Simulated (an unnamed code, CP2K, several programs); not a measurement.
## What each method gives for Al3GaN4 (ordering on zincblende)

Al3GaN4 as one 8-atom ordering (R3m) on the zincblende lattice, relaxed with r2SCAN in the unnamed code, was computed with several methods. Space group R3m (No. 160), trigonal; conventional cell a = 3.113 Å, c = 30.504 Å, 10.66 Å³ an atom. Al is surrounded by 4 N at 1.88–1.90 Å; Al is surrounded by 4 N at 1.89–1.90 Å; Ga is surrounded by 4 N at 1.93–1.96 Å; N is surrounded by 4 Al at 1.89–1.90 Å; N is surrounded by 3 Al at 1.90 Å and 1 Ga at 1.96 Å; N is surrounded by 1 Al at 1.88 Å and 3 Ga at 1.93 Å. No spin polarisation and no zero-point or thermal motion; the cell was built from a prototype and may be hypothetical.

```
Al Ga N
1.0
     1.55634    0.89855   10.16800
    -1.55634    0.89855   10.16800
     0.00000   -1.79710   10.16800
Al Ga N
3 1 4
Direct
  0.99906 0.99906 0.99906
  0.25002 0.25002 0.25002
  0.50080 0.50080 0.50080
  0.75012 0.75012 0.75012
  0.31209 0.31209 0.31209
  0.56289 0.56289 0.56289
  0.81424 0.81424 0.81424
  0.06077 0.06077 0.06077
```

Gaps and times are for a single point on this cell; volume and bulk modulus come from each method's own relaxation or energy curve at fixed shape, which is too stiff where a cell has free coordinates or axes. Times are rough, from shared hosts (Arm Neoverse V1), and each method has its own mesh and cell size. A double dagger marks a value from a curve with shape and coordinates held. Gaps from k meshes are read at a limited set of points (mesh, symmetry points, PBE's band edges), so each method's own least gap may be somewhat smaller. Minimal bases can be far off for gaps. d marks a direct gap, i an indirect one (no mark: not told apart), a dash a value that wasn't computed or didn't pass its checks.

| method | kind | gap (eV) | own volume (Å³/atom) | bulk modulus (GPa) | atoms computed | processor time |
| --- | --- | --- | --- | --- | --- | --- |
| light PBE (260 eV, its own mesh) | light plane-wave | 2.85 i | – | – | 8 | 3.5 s |
| PBE | semilocal | 3.01 i | 10.94 | 188‡ | 8 | 35 s |
| r2SCAN | semilocal | 3.55 i | 10.66 | 207‡ | 8 | 76 s |
| PBE/SZV (CP2K) | small basis | 3.39 d | – | – | 8 | – |
| PBE/DZVP (CP2K) | small basis | 2.98 i | – | – | 8 | – |

Against r2SCAN (3.55 eV) the nearest gap at the points sampled is that of PBE/SZV (CP2K) (-0.16 eV) and the farthest that of light PBE (260 eV, its own mesh) (-0.70 eV). r2SCAN is only a yardstick of convenience: semilocal gaps usually lie below measured ones, which GLLB-SC and hybrids aim to mend.

Runs without a result: GLLB-SC (GPAW) (single point).

The runs are scalar-relativistic, without spin-orbit coupling.
